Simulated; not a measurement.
The calculation used DFT PBE, scalar-relativistic, plane waves, PAW. Settings: cutoff 420 eV, Γ-centred meshes spaced at most about 0.3 Å⁻¹, and about 0.25 Å⁻¹ or finer for metals (2π included), Gaussian smearing. No spin polarisation.

Each guess is relaxed in cell and atoms at zero pressure, on a coarse mesh first where it starts far from rest and then on a converged one. The steps can't lower the symmetry of the start, but it can rise. Energies are static (0 K, no zero-point motion).

Two unrelaxed guesses for GeAs₅:

A.

```yaml
crystal:
  lattice:
    - [5.96238, 0.00000, 0.00000]
    - [-2.98119, 5.16358, 0.00000]
    - [0.00000, 0.00000, 5.23597]
  atoms:
    - { symbol: Ge, position: [0.00000, 0.00000, 0.00000] }
    - { symbol: As, position: [0.50000, 0.00000, 0.00000] }
    - { symbol: As, position: [0.00000, 0.50000, 0.00000] }
    - { symbol: As, position: [0.50000, 0.50000, 0.00000] }
    - { symbol: As, position: [0.33333, 0.66667, 0.00000] }
    - { symbol: As, position: [0.66667, 0.33333, 0.00000] }
```

B.

```yaml
crystal:
  lattice:
    - [6.10070, 0.00000, 0.00000]
    - [-3.05035, 5.28336, 0.00000]
    - [0.00000, 0.00000, 5.73470]
  atoms:
    - { symbol: Ge, position: [0.00000, 0.00000, 0.00000] }
    - { symbol: As, position: [0.67811, 0.00000, 0.50000] }
    - { symbol: As, position: [0.32189, 0.32189, 0.50000] }
    - { symbol: As, position: [0.00000, 0.67811, 0.50000] }
    - { symbol: As, position: [0.66667, 0.33333, 0.00000] }
    - { symbol: As, position: [0.33333, 0.66667, 0.00000] }
```

Question: Which guess leads to the lower structure, and by how much?

Answer: B ends lower, by 151 meV/atom. A: P6/mmm at 26.9 Å³/atom → P6/mmm at 30.5 Å³/atom; B: P-62m at 30.8 Å³/atom → P-62m at 20.3 Å³/atom. Counting As atoms around Ge (those within 1.25 times the shortest such distance or 1.15 times the sum of covalent radii, 1.27 where that leaves under three; a plus sign parts nearer from farther groups; the shortest distance is added where it exceeds 1.18 times the sum of covalent radii), the end of A has Ge 6+18 from 4.6 Å and the end of B has Ge 12 from 3.0 Å. The end of A holds Ge–Ge chains (shortest 2.54 Å) and As–As bonds in all directions (shortest 2.54 Å); the end of B holds As–As units of three or more atoms (shortest 2.56 Å). End of A. Conventional cell: a = 9.117 Å, c = 2.542 Å. Ge has 2 Ge at 2.54 Å; As on a site of symmetry mmm is surrounded by 4 As at 2.54–2.63 Å; around As on a site of symmetry -6m2 lie 5 As at 2.54–2.63 Å. End of B. Conventional cell: a = 5.198 Å, c = 5.216 Å. Ge is surrounded by 12 As at 3.00 Å; As on a site of symmetry m2m is surrounded by 2 As at 2.56 Å, 2 Ge at 3.00 Å and 8 As at 3.21–3.25 Å; around As on a site of symmetry -6 lie 3 As at 3.00 Å, 3 Ge at 3.00 Å and 6 As at 3.21 Å.

Ends held by symmetry can be saddle points. Neither end is the lowest form computed: that has space group P6/mmm (No. 191) and lies 19 meV/atom below the better end. Even the lowest of the cells shown lies +0.42 eV/atom against the elements. In P-62m, P6/mmm an odd number of electrons in the primitive cell allows no gap without spin; a larger cell or a magnetic state could open one. Some types were kept out of the candidates beforehand, so the set may lack a known form.
